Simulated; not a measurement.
# Two states of GdZnAs2

```
CELL_PARAMETERS angstrom
3.91929 -0.03362 -0.04480
-0.03362 3.93527 0.06600
-0.11368 0.16748 9.77022
ATOMIC_POSITIONS crystal
As 0.25227 0.24951 0.65457
As 0.75324 0.75099 0.34675
Zn 0.74687 0.25913 0.49989
Zn 0.25471 0.75370 0.49663
Gd 0.24692 0.24823 0.24024
Gd 0.74604 0.74500 0.75853
As 0.75295 0.24619 0.99915
As 0.24760 0.75678 0.00447
```

Method: PBE, with U_eff = 2.54 eV on Gd f (all-electron-ortho-atomic projectors); PAW, plane waves to 420 eV, 5×5×2 (shifted by 0.5, 0, 0.5 steps) mesh, gaussian occupations (width 0.0679 eV), atoms fixed.

State A: Gd5 up, Gd6 down (collinear spin). State B: Gd5 up, Gd6 up (collinear spin).

Task: Compare the two self-consistent states.

Result: State B is lower by 1.1 meV an atom at zero smearing. So small a gap isn't resolved on this mesh where a state is a metal.

```
state  free energy (meV/atom)  largest moment in a small sphere (μB)  net moment (μB/cell)  gap on mesh (eV)  pressure (GPa)  largest force (eV/Å)
    A                     0.9                                   7.02                  0.01             metal             8.8                  1.62
    B                     0.0                                   7.02                 14.27             metal             8.9                  1.57
```

Origin: a cell with some sites substituted, so it need not be a known compound. Caveats: the k mesh is coarse if the cell is a metal; atoms or cell far from equilibrium.

Timing: of two timed runs behind this (inputs of 8 atoms), the shorter needed 59 s of wall time and the longer 78 s, on one thread (processor not recorded). The program was a development build.
